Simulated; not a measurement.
The elements of this relaxed trial crystal are hidden behind letters.

```
lattice vectors (Å)
   4.3742    0.0000    0.0000
   0.0000    4.3742    0.0000
   0.0000    0.0000    4.3742
fractional positions
X 0.5000 0.5000 0.5000
X 0.0000 0.0000 0.0000
Z 0.5000 0.2500 0.0000
Z 0.5000 0.7500 0.0000
Z 0.2500 0.0000 0.5000
Z 0.7500 0.0000 0.5000
Z 0.0000 0.5000 0.2500
Z 0.0000 0.5000 0.7500
```

Method: DFT PBE, scalar-relativistic, plane waves, PAW, and for the lanthanide a 4f-in-core norm-conserving potential. The final run on the 8-atom cell used 660 eV, a Γ-centred 8×8×8 mesh, 0.01 eV smearing and no spin polarisation.

| Property | Result |
| --- | --- |
| Space group | Pm-3n (No. 223) |
| Conventional cell | a = 4.374 Å |
| Volume per atom | 10.46 Å³ |
| Density | 5.71 g/cm³ |
| Formation energy | −0.499 eV/atom |
| Gap on the 8×8×8 mesh of the 8-atom cell | 0.16 eV |

Energies are uncorrected and count from the elements' standard states at the same level.

Q: X is a lanthanide and Z is an s-block element of period 1. Which elements are they?

A: X = Pr, Z = H, so the formula is PrH3, here in the A15 type. Density times volume gives a mean mass of 5.71 × 10.46/1.6605 = 36.0 u per atom, and this set has 36.0 u. Among the elements that the hints allow, noble gases aside, only these give it. Pr is surrounded by 12 H at 2.45 Å; H is surrounded by 2 H at 2.19 Å, 4 Pr at 2.45 Å and 8 H at 2.68 Å.

Kohn–Sham gaps at this level usually fall short of measured ones. A later test with randomly moved atoms came back to the same energy, though modes that don't fit the test's cell weren't probed.

The lanthanide is trivalent by construction, without f bands, f moments or other valences. The reference runs of the other elements, and any phases without the lanthanide, used 420 eV, which shifts energies against them by under 10 meV/atom. The lanthanide's reference is the lowest of its hcp, dhcp and fcc cells.

Wall time of the runs with 8 atoms in the input, where recorded: PBE single point, 3.1 s; PBE cell relaxation (2 runs), 18 to 28 s each. They ran on one thread of Intel Xeon at 2.7 GHz. Launch command: `dft run input.yaml --threads 1 --pin off --max-ram 2560MiB --backend cpu --events-out ev --progress --plain --runs-dir out`. Each time covers all that its run computed. The hosts were shared, so the times are rough. The program was a development build.
